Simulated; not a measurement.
# InN: how the settings move a single-point run

Question: which choices in the input matter for InN?

Program: an electronic-structure code. Level of theory: reference: DFT, PBEsol, all-electron LAPW, non-relativistic. These are calculated values, not measurements.

## (1) The structure to begin with

The structure is hexagonal, space group P6_3mc (No. 186). Conventional cell: a = 3.533 Å, b = 3.533 Å, c = 5.693 Å, α = 90.00°, β = 90.00°, γ = 120.00°. In (site symmetry 3m) has 4 N at 2.13 to 2.16 Å as nearest neighbours. N (site symmetry 3m) is surrounded by 4 In at 2.13 to 2.16 Å.

Structure file:

```cif
data_structure
_symmetry_space_group_name_H-M 'P 1'
_symmetry_Int_Tables_number 1
_cell_length_a 3.5330
_cell_length_b 3.5330
_cell_length_c 5.6930
_cell_angle_alpha 90.000
_cell_angle_beta 90.000
_cell_angle_gamma 120.000
_cell_volume 61.54
loop_
_atom_site_label
_atom_site_type_symbol
_atom_site_fract_x
_atom_site_fract_y
_atom_site_fract_z
_atom_site_occupancy
In1 In 0.33333 0.66667 0.00000 1
In2 In 0.66667 0.33333 0.50000 1
N1 N 0.33333 0.66667 0.37500 1
N2 N 0.66667 0.33333 0.87500 1
```

## (2) Reference

Contents of input.yaml:

```yaml
crystal:
  lattice:
    - [3.533, 0.0, 0.0]
    - [-1.7665, 3.0596677516, 0.0]
    - [0.0, 0.0, 5.693]
  atoms:
    - { symbol: In, position: [0.3333333333, 0.6666666667, 0.0] }
    - { symbol: In, position: [0.6666666667, 0.3333333333, 0.5] }
    - { symbol: "N", position: [0.3333333333, 0.6666666667, 0.375] }
    - { symbol: "N", position: [0.6666666667, 0.3333333333, 0.875] }
kpoints:
  mp_grid: { grid: [8, 8, 4] }
  band_path:
    path:
      - [0.0, 0.0, 0.0]
      - [0.5, 0.0, 0.0]
      - [0.3333333333, 0.3333333333, 0.0]
      - [0.0, 0.0, 0.0]
      - [0.0, 0.0, 0.5]
      - [0.5, 0.0, 0.5]
      - [0.3333333333, 0.3333333333, 0.5]
      - [0.0, 0.0, 0.5]
      - [0.5, 0.0, 0.5]
    npoints: 5
scf:
  occupations: { method: fermi_dirac, width: 0.03 }
hamiltonian:
  xc: pbesol
  pseudopotentials:
    kind: all_electron
    lapw: { basis_error: 0.001 }
    relativity: none
output:
  forces: true
  stress: true
  eigenvalues: true
```

Command:

```bash
$ dft run input.yaml --threads 1 --pin off --max-ram 4096MiB --backend cpu --events-out ev --progress --plain --runs-dir out
```

## (3) Again, with symmetry.detect false, xc rpbe

input.yaml: that of step 2 with these lines changed.

```diff
@@ -10,2 +10,3 @@
     - { symbol: "N", position: [0.6666666667, 0.3333333333, 0.875] }
+  symmetry: { detect: false }
 kpoints:
@@ -27,3 +28,3 @@
 hamiltonian:
-  xc: pbesol
+  xc: rpbe
   pseudopotentials:
```

Before running it: what results should come out? Wanted: for each run, ending; energy change; pressure; gap; force.

As calculated:

```
                              run     ending   energy change  pressure (GPa)  gap (eV)  force (eV/Å)  cycles     time
                        reference  converged               -             3.0      0.12          0.28      10     46 s
1: symmetry.detect false, xc rpbe  converged  not comparable            11.2      0.23          0.30      10  2.9 min
```

Residual by cycle in the longest SCF loop of each run; runs are numbered as in the table. The quantity is the density residual dr2, in eV.

```
cycle  reference    run 1
    1       12.7       14
    2       0.19    0.209
    3      0.449    0.489
    4    0.00442  0.00547
    5     0.0024  0.00272
    6     1.9e-4   3.6e-4
    7     1.7e-5   5.1e-5
    8     7.4e-7   1.9e-6
    9     5.9e-8   1.1e-7
   10     5.4e-9   1.5e-8
```

A change of functional puts the total energy on another scale; the pressure goes from 3.0 to 11.2 GPa and the gap on the mesh goes from 0.12 to 0.23 eV. At this fixed cell a higher pressure means that this functional prefers a larger volume than the reference. Cost: 2.9 min against 46 s.

Hardware for the timed runs behind this: one thread of Intel Xeon Platinum 8488C (Sapphire Rapids). The hosts were shared with other jobs. The program was a development build.
